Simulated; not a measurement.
**HfHg₂F₆: from a guess to a relaxed structure**

Level of theory: DFT PBE, scalar-relativistic, plane waves, PAW. Cutoff 420 eV, Gaussian smearing, Γ-centred meshes. Cell and atoms relax first on a coarse mesh and then on a finer one. In between, the cell is made exact in the group found at 0.06 Å. In metals the finer mesh still leaves noise of several meV/atom or more. The steps can't lower the symmetry of their start. No spin polarisation.

The cell of HfHg₂F₆ is invented: ordered vacancies on the A sites of perovskite (Fm-3m, No. 225) (occupants of the shared sites, in ratio, Hf: 1, vacant: 1). Lengths were set from tabulated atomic sizes, so they are only a guess.

```cif
data_structure
_symmetry_space_group_name_H-M 'Fm-3m'
_symmetry_Int_Tables_number 225
_cell_length_a 7.8661
_cell_length_b 7.8661
_cell_length_c 7.8661
_cell_angle_alpha 90.000
_cell_angle_beta 90.000
_cell_angle_gamma 90.000
_cell_volume 486.71
loop_
_atom_site_label
_atom_site_type_symbol
_atom_site_symmetry_multiplicity
_atom_site_Wyckoff_symbol
_atom_site_fract_x
_atom_site_fract_y
_atom_site_fract_z
_atom_site_occupancy
Hf1 Hf 4 a 0.00000 0.00000 0.00000 1
Hg1 Hg 8 c 0.25000 0.25000 0.75000 1
F1 F 24 d 0.00000 0.75000 0.75000 1
```

Formation energies are uncorrected and refer to the elements' standard structures at the same level (F₂ as a molecule). The references include crystalline Hg.

Task: What does it relax into?

Result: The symmetry stays Fm-3m (No. 225). The volume per atom grows by 49.3 %, from 13.5 to 20.2 Å³. The shortest distance goes from 1.97 Å (Hg–F) to 2.25 Å (Hg–F). The energy falls by about 0.92 eV/atom (the start's value is from the coarse mesh). Conventional cell: a = 8.990 Å. Hf is surrounded by 12 F at 3.18 Å; around Hg lie 6 F at 2.25 Å; around F lie 2 Hg at 2.25 Å, 2 Hf at 3.18 Å and 8 F at 3.18 Å.

```cif
data_structure
_symmetry_space_group_name_H-M 'Fm-3m'
_symmetry_Int_Tables_number 225
_cell_length_a 8.9902
_cell_length_b 8.9902
_cell_length_c 8.9902
_cell_angle_alpha 90.000
_cell_angle_beta 90.000
_cell_angle_gamma 90.000
_cell_volume 726.62
loop_
_atom_site_label
_atom_site_type_symbol
_atom_site_symmetry_multiplicity
_atom_site_Wyckoff_symbol
_atom_site_fract_x
_atom_site_fract_y
_atom_site_fract_z
_atom_site_occupancy
Hf1 Hf 4 a 0.00000 0.00000 0.00000 1
Hg1 Hg 8 c 0.25000 0.25000 0.75000 1
F1 F 24 d 0.00000 0.75000 0.75000 1
```

Task: How does it come out in energy, and is it a metal?

Result: The formation energy is −1.01 eV/atom and the gap on the 8×8×8 mesh of the 9-atom cell is 0 eV (a metal).

Whether it is stable depends on the other phases of the system, which aren't compared here.

The last run used Gaussian smearing of 0.10 eV. Spin–orbit coupling, which can matter for Hf and Hg, is left out. The cell is a metal run without spin; a magnetic state may lie lower. A structure relaxed within its symmetry needn't be a true minimum.

Wall time of the runs with 9 atoms in the input, where recorded: PBE single point, 8.1 s; PBE cell relaxation (2 runs), 1.8 min each. They ran on one thread of Arm Neoverse N1. Launch command: `dft run input.yaml --threads 1 --pin off --max-ram 2048MiB --backend cpu --events-out ev --progress --plain --runs-dir out`. This isn't a like-for-like benchmark. The hosts were shared, so the times are rough. The program was a development build.
